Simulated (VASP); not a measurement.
# AgCl: screened Coulomb integrals of an active space by constrained RPA, by bond length

AgCl, molecule in box, 2 atoms in the cell. PBE, constrained RPA for the effective Coulomb interaction; PAW potentials Cl_GW, Ag_GW (PBE set).

| Bond length | Empty bands asked for | Screened Coulomb integral, mean over all pairs of target states (eV) | Bare Coulomb integral, mean over all pairs (eV) |
|---|---|---|---|
| 2.057 Å, 0.90 times the bond of the free molecule (measured, or relaxed with PBE0-D4) | 224 | 7.00 | 8.95 |
| 2.172 Å, 0.95 times the bond of the free molecule (measured, or relaxed with PBE0-D4) | 229 | 6.95 | 8.94 |
| 2.286 Å, 1.00 times the bond of the free molecule (measured, or relaxed with PBE0-D4) | 233 | 6.92 | 8.99 |

Limits: bands 8 and 9 have equal energies, and equal levels are mixed arbitrarily, so single integrals with them aren't fixed.

## Input of the first row

INCAR.step1:
```
SYSTEM = AgCl
ALGO = Normal
EDIFF = 1E-7
ENCUT = 350
GGA = PE
ISMEAR = -1
LASPH = .True.
LCHARG = .False.
LWAVE = .True.
NELM = 150
PREC = Accurate
SIGMA = 0.02
```

INCAR.step2, as INCAR.step1 but for:
```
- NELM = 150
+ LOPTICS = .True.
+ NBANDS = 233
+ NELM = 40
+ NELMIN = 12
```

INCAR.step3:
```
SYSTEM = AgCl
ALGO = CRPA
ENCUT = 350
ENCUTGW = 80
GGA = PE
ISMEAR = -1
LASPH = .True.
LCHARG = .False.
LOCALIZED_BASIS = BLOCH
LWAVE = .False.
NBANDS = 236
NCRPA_BANDS = 8 9 10
NTARGET_STATES = 8 9 10
PREC = Accurate
PRECFOCK = Fast
SIGMA = 0.02
```

KPOINTS:
```
k-points
0
Gamma
  1 1 1
```

POSCAR:
```
AgCl
1.0
    9.7500000000      0.0000000000      0.0000000000
    0.0000000000      8.6300000000      0.0000000000
    0.0000000000      0.0000000000      8.8800000000
Cl Ag
1 1
Direct
    0.5898015400      0.4637653500      0.5495608100
    0.4101984600      0.5362346500      0.4504391900
```

Commands (each step's output is kept before the next begins):
```
cat potpaw_PBE.64/Cl_GW/POTCAR potpaw_PBE.64/Ag_GW/POTCAR > POTCAR
cp INCAR.step1 INCAR
mpirun -np 4 vasp_std > vasp.out
cp INCAR.step2 INCAR
mpirun -np 4 vasp_std > vasp.out
cp INCAR.step3 INCAR
mpirun -np 4 vasp_std > vasp.out
```

VASP 6.6.1 took 54 s on 4 cores (Intel Xeon Platinum 8259CL @ 2.50GHz (Skylake/Cascade Lake)), a shared host.
